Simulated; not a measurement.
All numbers below come from DFT PBE, scalar-relativistic, plane waves, PAW. All cells share a 420 eV cutoff and Γ-centred k meshes spaced about 0.3 Å⁻¹ or finer (0.25 for metals, 2π included). No spin polarisation.

Relaxed structures of Te2Mo2Pt, with energies over the first row. Coordination counts Te atoms around Mo and Pt (those within 1.25 times the shortest such distance or 1.15 times the sum of covalent radii, 1.27 where that leaves under three; the shortest distance is added where it exceeds 1.18 times the sum of covalent radii).

```
#    form                sites  V (Å³/atom)           coordination  ΔE (meV/atom)
1   P-6m2  Te 2i; Mo 2g; Pt 1f         25.9             Mo 3, Pt 2              0
2  P4/mbm  Te 4h; Mo 4g; Pt 2a         19.5  Mo 6, Pt 8 from 3.3 Å            231
```

A further structure, relaxed alike:

```
Te Mo Pt
1.0
     4.46444    0.00000    0.00000
    -2.23222    3.86632    0.00000
     0.00000    0.00000    7.64882
Te Mo Pt
2 2 1
Direct
  0.33333 0.66667 0.73276
  0.66667 0.33333 0.26724
  0.33333 0.66667 0.08667
  0.66667 0.33333 0.91333
  0.00000 0.00000 0.00000
```

Question: Where does it fall in the ranking, and at what energy?

Answer: It falls between rows 1 and 2, 44 meV/atom above row 1, with space group P-3m1 (No. 164) and 26.4 Å³/atom. Counting Te atoms around Mo and Pt, this cell has Mo 4, Pt 6 from 3.3 Å and row 1 has Mo 3, Pt 2. Te is surrounded by 1 Mo at 2.71 Å, 3 Mo at 2.92 Å and 3 Pt at 3.29 Å; around Mo lie 3 Pt at 2.66 Å, 1 Te at 2.71 Å, 3 Mo at 2.90 Å and 3 Te at 2.92 Å; Pt is surrounded by 6 Mo at 2.66 Å and 6 Te at 3.29 Å.

Even the lowest cell shown lies +0.07 eV/atom against the elements' standard structures at this level. Weakly bound directions are ill-defined at this level, which has no dispersion term (P-3m1), and this can change margins and order among such cells. Spin–orbit coupling, which can matter for Pt and Te, is left out. Trial moments fell under 0.15 μB along the way in P-6m2, P-3m1 and P4/mbm; another start might hold them. Cells relaxed within their symmetry can be saddle points. Some types were kept out of the candidates beforehand, so the set may lack a known form.

Wall times, where recorded: PBE single point (3 runs, 5 to 10 atoms), 28 to 95 s each on one thread; PBE cell relaxation (3 runs, 5 to 10 atoms), 2.8 to 5.6 min each on one thread; PBE phonon run, 9.3 min on 3 threads. They ran on Arm Neoverse V2. Launch command of the longest: `dft run input.yaml --threads 3 --pin off --max-ram 7680MiB --backend cpu --events-out ev --progress --plain --runs-dir out`. This isn't a like-for-like benchmark. The hosts were shared, and the program was a development build.
